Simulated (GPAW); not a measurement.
# MnSe (Pm-3m) in GPAW: single point with PBEsol+U

Aim: the single point of MnSe with PBEsol+U.

All numbers are computed with GPAW 26.7.0; they aren't measurements. Logs are shortened: lines on timing, memory, paths and dates and some standing lists are left out, and cuts for length are marked. The log counts tension as positive stress, the text compression.

### Step 1. The crystal as given

The structure is cubic, space group Pm-3m (No. 221). Conventional cell: a = 3.367 Å, b = 3.367 Å, c = 3.367 Å, α = 90.00°, β = 90.00°, γ = 90.00°. Mn (site symmetry m-3m) has 8 Se at 2.92 Å as nearest neighbours. Around Se (site symmetry m-3m) lie 8 Mn at 2.92 Å.

The cell comes from a database or a generator and needn't be the stable form of this composition.

### Step 2. Single point, PBEsol+U

File run.py:

```python
from ase import Atoms
from ase.dft.bandgap import bandgap
from ase.io import write
from ase.units import Bohr, GPa
from gpaw import GPAW, PW, setup_paths
from gpaw.elf import elf_from_dft_calculation

setup_paths.insert(0, '.')

atoms = Atoms(['Mn', 'Se'],
              cell=[[3.36744939, 0.0, 0.0],
                    [0.0, 3.36744939, 0.0],
                    [0.0, 0.0, 3.36744939]],
              scaled_positions=[[0.0, 0.0, 0.0],
                                [0.5, 0.5, 0.5]],
              pbc=True)

calc = GPAW(mode=PW(600),
            xc='PBEsol',
            kpts={'size': (6, 6, 6), 'gamma': True},
            occupations={'name': 'methfessel-paxton', 'order': 0, 'width': 0.05},
            setups={'Mn': ':d,7.0'},
            nbands=21,
            convergence={'density': 1e-05, 'energy': 1e-05},
            maxiter=150,
            txt='gpaw.txt')
atoms.calc = calc
energy = atoms.get_potential_energy()
forces = atoms.get_forces()
stress = atoms.get_stress()
calc.write('gs.gpw')
write('result.traj', atoms)
print(f'Energy: {energy:.6f} eV')
print('Forces (eV/A):')
print(forces.round(4))
print('Stress (GPa):', (stress / GPa).round(3))
print('Fermi level:', round(calc.get_fermi_level(), 4), 'eV')
print(f'Gap: {bandgap(calc)[0]:.4f} eV, direct: {bandgap(calc, direct=True)[0]:.4f} eV')

# fields on the real-space grid
write('density.cube', atoms, data=calc.get_pseudo_density() * Bohr**3)
write('potential.cube', atoms, data=calc.get_electrostatic_potential())
write('elf.cube', atoms, data=elf_from_dft_calculation(calc).data)
```

Potentials or basis: PAW data sets generated in the run's folder for this functional, pw.

On the command line:

```
$ gpaw-setup -f PBEsol Mn Se
$ OMP_NUM_THREADS=1 python run.py
```

gpaw.txt:

```text
__  _  _
 | _ |_)|_||  |
 |__||  | ||/\| - 26.7.0

Input parameters:
  mode=PW(ecut=600.0),
  convergence={'density': 1e-05, 'energy': 1e-05},
  kpts=MonkhorstPack(size=(6, 6, 6), gamma=True),
  maxiter=150,
  nbands=21,
  occupations=Occupations(name='methfessel-paxton', order=0, width=0.05),
  setups={'Mn': ':d,7.0'},
  xc=XC(name='PBEsol')

Diagonalizing LCAO Hamiltonian
Converting LCAO to pw mode
   .-------.
  /|       |
 * |       |
 | |  Se   |
 | .-------.
 |/       /
 Mn------*

Atoms  # Å, Bohr magnetons
|   | symbol |        x |        y |        z |    initial magnetic moments |
|---|--------|----------|----------|----------|-----------------------------|
| 0 |     Mn | 0.000000 | 0.000000 | 0.000000 | ( 0.0000,  0.0000,  0.0000) |
| 1 |     Se | 1.683725 | 1.683725 | 1.683725 | ( 0.0000,  0.0000,  0.0000) |

Unit cell  # Å
| periodic |        x |        y |        z |  lengths |    angles |
|----------|----------|----------|----------|----------|-----------|
|      yes | 3.367449 | 0.000000 | 0.000000 | 3.367449 | 90.000000 |
|      yes | 0.000000 | 3.367449 | 0.000000 | 3.367449 | 90.000000 |
|      yes | 0.000000 | 0.000000 | 3.367449 | 3.367449 | 90.000000 |

Number of symmetries: 48
Symmetry operations  # r_c * U_cc + t_c -> r_c
|    | kind |            matrix            |
|----|------|------------------------------|
|  0 |  E   |  1, 0, 0,  0, 1, 0,  0, 0, 1 |
|  1 |  σ   |  1, 0, 0,  0, 1, 0,  0, 0,-1 |
|  2 |  σ   |  1, 0, 0,  0, 0, 1,  0, 1, 0 |
|  3 |  C4  |  1, 0, 0,  0, 0, 1,  0,-1, 0 |
|  4 |  C4  |  1, 0, 0,  0, 0,-1,  0, 1, 0 |
|  5 |  σ   |  1, 0, 0,  0, 0,-1,  0,-1, 0 |
|  6 |  σ   |  1, 0, 0,  0,-1, 0,  0, 0, 1 |
|  7 |  C2  |  1, 0, 0,  0,-1, 0,  0, 0,-1 |
|  8 |  σ   |  0, 1, 0,  1, 0, 0,  0, 0, 1 |
|  9 |  C2  |  0, 1, 0,  1, 0, 0,  0, 0,-1 |
| 10 |  C3  |  0, 1, 0,  0, 0, 1,  1, 0, 0 |
| 11 |  S6  |  0, 1, 0,  0, 0, 1, -1, 0, 0 |
| 12 |  S6  |  0, 1, 0,  0, 0,-1,  1, 0, 0 |
| 13 |  C3  |  0, 1, 0,  0, 0,-1, -1, 0, 0 |
| 14 |  C4  |  0, 1, 0, -1, 0, 0,  0, 0, 1 |
| 15 |  S4  |  0, 1, 0, -1, 0, 0,  0, 0,-1 |
| 16 |  C3  |  0, 0, 1,  1, 0, 0,  0, 1, 0 |
| 17 |  S6  |  0, 0, 1,  1, 0, 0,  0,-1, 0 |
| 18 |  σ   |  0, 0, 1,  0, 1, 0,  1, 0, 0 |
| 19 |  C4  |  0, 0, 1,  0, 1, 0, -1, 0, 0 |
| 20 |  C2  |  0, 0, 1,  0,-1, 0,  1, 0, 0 |
| 21 |  S4  |  0, 0, 1,  0,-1, 0, -1, 0, 0 |
| 22 |  S6  |  0, 0, 1, -1, 0, 0,  0, 1, 0 |
| 23 |  C3  |  0, 0, 1, -1, 0, 0,  0,-1, 0 |
| 24 |  S6  |  0, 0,-1,  1, 0, 0,  0, 1, 0 |
| 25 |  C3  |  0, 0,-1,  1, 0, 0,  0,-1, 0 |
| 26 |  C4  |  0, 0,-1,  0, 1, 0,  1, 0, 0 |
| 27 |  σ   |  0, 0,-1,  0, 1, 0, -1, 0, 0 |
| 28 |  S4  |  0, 0,-1,  0,-1, 0,  1, 0, 0 |
| 29 |  C2  |  0, 0,-1,  0,-1, 0, -1, 0, 0 |
| 30 |  C3  |  0, 0,-1, -1, 0, 0,  0, 1, 0 |
| 31 |  S6  |  0, 0,-1, -1, 0, 0,  0,-1, 0 |
| 32 |  C4  |  0,-1, 0,  1, 0, 0,  0, 0, 1 |
| 33 |  S4  |  0,-1, 0,  1, 0, 0,  0, 0,-1 |
| 34 |  S6  |  0,-1, 0,  0, 0, 1,  1, 0, 0 |
| 35 |  C3  |  0,-1, 0,  0, 0, 1, -1, 0, 0 |
| 36 |  C3  |  0,-1, 0,  0, 0,-1,  1, 0, 0 |
| 37 |  S6  |  0,-1, 0,  0, 0,-1, -1, 0, 0 |
| 38 |  σ   |  0,-1, 0, -1, 0, 0,  0, 0, 1 |
| 39 |  C2  |  0,-1, 0, -1, 0, 0,  0, 0,-1 |
| 40 |  σ   | -1, 0, 0,  0, 1, 0,  0, 0, 1 |
| 41 |  C2  | -1, 0, 0,  0, 1, 0,  0, 0,-1 |
| 42 |  C2  | -1, 0, 0,  0, 0, 1,  0, 1, 0 |
| 43 |  S4  | -1, 0, 0,  0, 0, 1,  0,-1, 0 |
| 44 |  S4  | -1, 0, 0,  0, 0,-1,  0, 1, 0 |
| 45 |  C2  | -1, 0, 0,  0, 0,-1,  0,-1, 0 |
| 46 |  C2  | -1, 0, 0,  0,-1, 0,  0, 0, 1 |
| 47 |  i   | -1, 0, 0,  0,-1, 0,  0, 0,-1 |

BZ-sampling:
  Number of BZ points: 216
  Number of IBZ points: 20

  Monkhorst-Pack size: [6, 6, 6]
  Monkhorst-Pack shift: [0.08333333333333333, 0.08333333333333333, 0.08333333333333333]

K-points  # in reciprocal-cell coordinates
|     |                                coordinates |     weight |
|-----|--------------------------------------------|------------|
|   0 | (  0.00000000,   0.00000000,   0.00000000) | 0.00462963 |
|   1 | (  0.16666667,   0.00000000,   0.00000000) | 0.02777778 |
|   2 | (  0.16666667,   0.16666667,   0.00000000) | 0.05555556 |
|   3 | (  0.16666667,   0.16666667,   0.16666667) | 0.03703704 |
|   4 | (  0.33333333,   0.00000000,   0.00000000) | 0.02777778 |
|   5 | (  0.33333333,   0.16666667,   0.00000000) | 0.11111111 |
|   6 | (  0.33333333,   0.16666667,   0.16666667) | 0.11111111 |
|   7 | (  0.33333333,   0.33333333,   0.00000000) | 0.05555556 |
|   8 | (  0.33333333,   0.33333333,   0.16666667) | 0.11111111 |
|   9 | (  0.33333333,   0.33333333,   0.33333333) | 0.03703704 |
| ... |                                            |            |
|  19 | (  0.50000000,   0.50000000,   0.50000000) | 0.00462963 |

Plane wave coefficients: 1328
Cutoff: 600.0 eV

Spin-components: 1 (collinear spins)
Bands:           21
Projectors:      11
Spin-degeneracy: 2
Datatype:        complex128

Parallelization:
  kpt:    1
  domain: 1
  band:   1

Density:
  Valence electrons: 21.0
  Components: 1
  Grid points: [20 20 20]
  Charge: 0.0  # |e|

Potential:
  Grid points: [20 20 20]

species:
  Mn:
    name:    Manganese
    Z:       25.0
    valence: 15
    core:    10
    charge:  0.0  # [|e|]
    Hubbard: {U: 7.0,  # eV
              l: 2,
              scale: True}
    compensation charges:
      type: gauss
      rc: 0.38  # [Å]
      lmax: 2
    cutoffs:
      filter: 2.14  # [Å]
      core: 0.86  # [Å]
    projectors
    | kind |    occ | energy [eV] | rcut [Å] |
    |------|--------|-------------|----------|
    |   3s |  2.000 |     -85.624 |    1.275 |
    |   4s |  2.000 |      -5.124 |    1.275 |
    |   3p |  6.000 |     -54.486 |    1.281 |
    |   4p |  0.000 |      -1.348 |    1.281 |
    |   3d |  5.000 |      -6.794 |    1.138 |
    |    d |        |      20.417 |    1.138 |

    Using partial waves for Mn as LCAO basis

  Se:
    name:    Selenium
    Z:       34.0
    valence: 6
    core:    28
    charge:  0.0  # [|e|]
    compensation charges:
      type: gauss
      rc: 0.27  # [Å]
      lmax: 2
    cutoffs:
      filter: 1.77  # [Å]
      core: 2.67  # [Å]
    projectors
    | kind |    occ | energy [eV] | rcut [Å] |
    |------|--------|-------------|----------|
    |   4s |  2.000 |     -17.281 |    0.847 |
    |   4p |  4.000 |      -6.511 |    1.005 |
    |    s |        |       9.930 |    0.847 |
    |    p |        |      20.700 |    1.005 |
    |    d |        |       0.000 |    0.847 |

    Using partial waves for Se as LCAO basis

Reference energy: -97541.644284  # eV

eigensolver:
  PPCG
  Converge bands: occupied
  niter=2

density mixing:
  MSR1-Mixer
  Pratt-step length: 0.05
  Maximum mixing coefficient: 0.75
  Old densities: 10
  SVD Regularization: 0.005
  Good broyden scale: 1.0
  Trust region scale: 1.0
  Backstep threshold: 4.0
  History deletion threshold: 6.0
  Fourier metric: weight=20.0, sigma=0.015

occupation numbers:
  Methfessel-Paxton:
    width: 0.0500  # eV
    order: 0

poisson solver:
  ecut: 4800.0  # eV

xc functional:
  name: PBEsol with 2 nearest neighbor stencil

convergence criteria:
- Maximum integral of absolute [dens]ity change: 1e-05 electrons / valence electron
- Maximum [total energy] change in last 3 cyles: 1e-05 eV / valence electron
- Maximum integral of absolute [eigenst]ate change: 4e-08 eV^2 / valence electron
maximum number of iterations: 150

SCF iterations
|iter     | |      energy | eigst |  dens |
|---------|-|-------------|-------|-------|
|iter:   1| |   -4.051902 | -0.13 |       |
|iter:   2| |   -3.673598 | -2.21 | -1.13 |
|iter:   3| |   -3.570433 | -3.04 | -1.41 |
|iter:   4| |   -3.584556 | -3.92 | -1.75 |
|iter:   5| |   -3.634105 | -3.25 | -1.85 |
|iter:   6| |   -3.821225 | -3.85 | -2.04 |
|iter:   7| |   -4.408573 | -3.06 | -1.99 |
|iter:   8| |   -4.240823 | -3.59 | -1.71 |
|iter:   9| |   -3.820189 | -3.55 | -1.84 |
|iter:  10| |   -3.595591 | -3.60 | -2.00 |
|iter:  11| |   -3.603433 | -4.15 | -2.22 |
|iter:  12| |   -3.624374 | -4.30 | -2.55 |
|iter:  13| |   -3.596775 | -4.54 | -2.26 |
|iter:  14| |   -3.593089 | -5.38 | -2.59 |
|iter:  15| |   -3.592746 | -5.54 | -3.03 |
|iter:  16| |   -3.592926 | -6.09 | -3.31 |
|iter:  17| |   -3.592699 | -7.04 | -3.58 |
|iter:  18| |   -3.592722 | -8.66c| -4.50 |
|iter:  19| |   -3.592702c| -8.54c| -4.36 |
|iter:  20| |   -3.592702c| -8.07c| -5.27c|

Converged in 20 steps
Energy contributions relative to reference atoms: (reference = -97541.644284)

Energy contributions:
  Kinetic:         -14.628829
  Coulomb:          12.383062
  Zero:              0.166822
  External:          0.000000
  Xc:               -1.507625
  Entropy:          -0.012264
  Spinorbit:         0.000000
  ----------------------------
  Free energy:      -3.598834
  Extrapolated:     -3.592702

dipole moment: (-7.429789, -7.429789, -7.429789)  # |e|*Ang

Fermi level: 6.689
Eigenvalues  # (at kpt = [0.000, 0.000, 0.000])
| band index |      eig [eV] | occ [0-2] |
|------------|---------------|-----------|
|          0 |       -71.571 |     2.000 |
|        ... |               |           |
|          5 |         5.320 |     2.000 |
|          6 |         5.320 |     2.000 |
|          7 |         5.554 |     2.000 |
|          8 |         5.554 |     2.000 |
|          9 |         5.554 |     2.000 |
|         10 |         6.666 |     1.476 |
[... 8 lines left out ...]
|         19 |        22.760 |     0.000 |
|         20 |        22.760 |     0.000 |

No gap
No difference between direct/indirect transitions

Forces  # eV/Ang
|       x |       y |       z |
|---------|---------|---------|
| 0.00000 | 0.00000 | 0.00000 |  # Mn   0
| 0.00000 | 0.00000 | 0.00000 |  # Se   1

Stress tensor  # eV/Ang^3
|        x |        y |        z |
|----------|----------|----------|
| 0.176235 | 0.000000 | 0.000000 |
| 0.000000 | 0.176235 | 0.000000 |
| 0.000000 | 0.000000 | 0.176235 |

# Writing to gs.gpw (mode='')
```

It took 7.4 s on 1 thread of AMD EPYC 9R45 (Zen 5), shared host; peak memory 0.15 GiB.

Results:

- Free energy: -3.5988 eV
- Pressure: -28.2 GPa
- Band gap on the k mesh: none (metal or under the smearing width)

Caveat: the pressure on the cell as given is tens of GPa; the run has no spin polarisation; U without spin polarisation on a metal has little footing.
